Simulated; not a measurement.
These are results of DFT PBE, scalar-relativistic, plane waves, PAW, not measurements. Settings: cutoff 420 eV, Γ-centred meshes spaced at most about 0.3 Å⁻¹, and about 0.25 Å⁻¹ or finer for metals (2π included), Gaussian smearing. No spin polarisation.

These are static total energies at zero pressure.

Two relaxed structures of SnGe₂:

A.

```
CELL_PARAMETERS angstrom
4.29271 0.00000 0.00000
-2.14636 3.71760 0.00000
0.00000 0.00000 10.54839
ATOMIC_POSITIONS crystal
Sn 0.66667 0.33333 0.20805
Sn 0.33333 0.66667 0.79195
Ge 0.33333 0.66667 0.53640
Ge 0.00000 0.00000 0.88210
Ge 0.66667 0.33333 0.46360
Ge 0.00000 0.00000 0.11790
```

B.

```
CELL_PARAMETERS angstrom
3.97519 0.00000 0.00000
-1.98760 3.44262 0.00000
0.00000 0.00000 5.07025
ATOMIC_POSITIONS crystal
Sn 0.00000 0.00000 0.00000
Ge 0.33333 0.66667 0.37976
Ge 0.66667 0.33333 0.62024
```

Question: Which is lower in energy, and by how much?

Answer: A is lower, by 110 meV/atom. A has Sn and Ge ordered on diamond sites, space group P-3m1 (No. 164), 28.1 Å³/atom and no gap on its mesh; B has space group P-3m1 (No. 164), 23.1 Å³/atom and no gap. Counting Ge atoms around Sn (those within 1.25 times the shortest such distance or 1.15 times the sum of covalent radii, 1.27 where that leaves under three), A has Sn 4 and B has Sn 6. The lower one is the more open, so pressure narrows the difference. Even the lower one lies +0.05 eV/atom against the reference forms of the elements (uncorrected), so neither is stable at this level. In A, Sn is surrounded by 4 Ge at 2.65–2.70 Å; around Ge on its first site lie 3 Ge at 2.59 Å and 1 Sn at 2.70 Å; Ge on its second site has 1 Ge at 2.49 Å and 3 Sn at 2.65 Å. In B, Sn has 6 Ge at 3.00 Å; Ge has 3 Ge at 2.60 Å and 3 Sn at 3.00 Å. Both come from invented guesses. The lowest form computed isn't among them: it has Sn and Ge ordered on diamond sites, space group P-3m1 (No. 164), 28.0 Å³/atom and lies 8 meV/atom below the best shown.

The zero gap of P-3m1 at 28.1 Å³/atom may come from the functional, which often closes small gaps. Cells relaxed within their symmetry can be saddle points. Some candidate types were left out of the draw beforehand, so a known form may be missing.
